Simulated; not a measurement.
## Si7Mo polymorphs, one row open

All numbers below come from DFT PBE, scalar-relativistic, plane waves, PAW. All cells share a 420 eV cutoff and Γ-centred k meshes spaced about 0.3 Å⁻¹ or finer (0.25 for metals, 2π included). Cells run with spin keep no moment; the others have no spin polarisation.

Temperature and zero-point effects are left out. Rows are sorted by volume; energies count from the lowest form computed. Coordination counts Si atoms around Mo (those within 1.25 times the shortest such distance or 1.15 times the sum of covalent radii, 1.27 where that leaves under three). The table shows 5 of 6 forms computed.

| row | form | source | atoms | coordination | V (Å³/atom) | gap on mesh (eV) | ΔE (meV/atom) |
| --- | --- | --- | --- | --- | --- | --- | --- |
| 1 | Fm-3m | invented | 8 | Mo 12 | 14.0 | 0 | ? |
| 2 | P4/mmm | invented | 8 | Mo 10 | 14.2 | 0 | 0 |
| 3 | P6/mmm | invented | 8 | Mo 12 | 15.1 | 0 | 157 |
| 4 | C222 | invented | 8 | Mo 8 | 15.5 | 0 | 78 |
| 5 | P-6m2 | invented | 8 | Mo 8 | 16.0 | 0 | 18 |

The cell of row 1:

```cif
data_structure
_symmetry_space_group_name_H-M 'P 1'
_symmetry_Int_Tables_number 1
_cell_length_a 5.4043
_cell_length_b 5.4043
_cell_length_c 5.4043
_cell_angle_alpha 60.000
_cell_angle_beta 60.000
_cell_angle_gamma 60.000
_cell_volume 111.61
loop_
_atom_site_label
_atom_site_type_symbol
_atom_site_fract_x
_atom_site_fract_y
_atom_site_fract_z
_atom_site_occupancy
Si1 Si 0.00000 0.50000 0.50000 1
Si2 Si 0.50000 0.00000 0.50000 1
Si3 Si 0.50000 0.50000 0.50000 1
Si4 Si 0.00000 0.00000 0.50000 1
Si5 Si 0.50000 0.00000 0.00000 1
Si6 Si 0.00000 0.50000 0.00000 1
Si7 Si 0.50000 0.50000 0.00000 1
Mo1 Mo 0.00000 0.00000 0.00000 1
```

Task: Estimate the missing energy, and say where the row ranks.

Result: 155 meV/atom, which puts it above row 4 and level, within the accuracy, with row 3. Counting Si atoms around Mo, row 1 has Mo 12 and the lowest form (row 2) has Mo 10. The lowest form (row 2) holds Si–Si bonds in all directions (shortest 2.51 Å); in row 1 the shortest Si–Si distance is 2.70 Å, near bonding range too.

An observed structure of this formula, if there is one, may be missing.

The k mesh leaves some 4 meV/atom of noise in the energy of each metallic cell. Even the lowest of the cells shown lies +0.18 eV/atom against the elements. Cells relaxed within their symmetry can be saddle points. Some types were kept out of the candidates beforehand, so the set may lack a known form.

At 155 meV/atom, the Fm-3m form gains nothing from being the densest of the set. Volume does not order the energies: the most open form, P-6m2, lies only 18 meV/atom above the lowest. Nor does coordination alone, since the two forms with Mo 8 differ clearly, although both with Mo 12 are high.

The likely reason for the cubic form's cost is silicon's preference for a few short, directional bonds. In this ordered fcc arrangement every site is fixed by symmetry, so Si–Si and Mo–Si contacts share the same length, 2.70 Å. That is well stretched for a Si–Si bond, and neither kind of contact can shorten without compressing the other. The tetragonal form can relax its layers and axial ratio, which probably lets it strengthen some contacts, though its shortest Si–Si distance is also longer than a normal single bond.

The ranking doesn't make any of these forms a plausible equilibrium phase: silicon-rich Mo–Si alloys normally separate into MoSi2 and diamond-type silicon, a more demanding reference than the elements.

Cost: 13 of the runs behind this (1 unconverged or failed) lasted 5.7 s to 6.8 min of wall time each (median 61 s), on 1 to 3 threads of Intel Xeon Platinum 8488C (Sapphire Rapids). For example: PBE cell relaxation (11 runs, 8 atoms), 5.7 s to 6.8 min each on one thread; PBE phonon run, 3.6 min on 3 threads. Launch command of the longest: `dft run input.yaml --threads 1 --pin off --max-ram 2560MiB --backend cpu --events-out ev --progress --plain --runs-dir out`. This isn't a like-for-like benchmark. The hosts were shared with other jobs. The program was a development build.
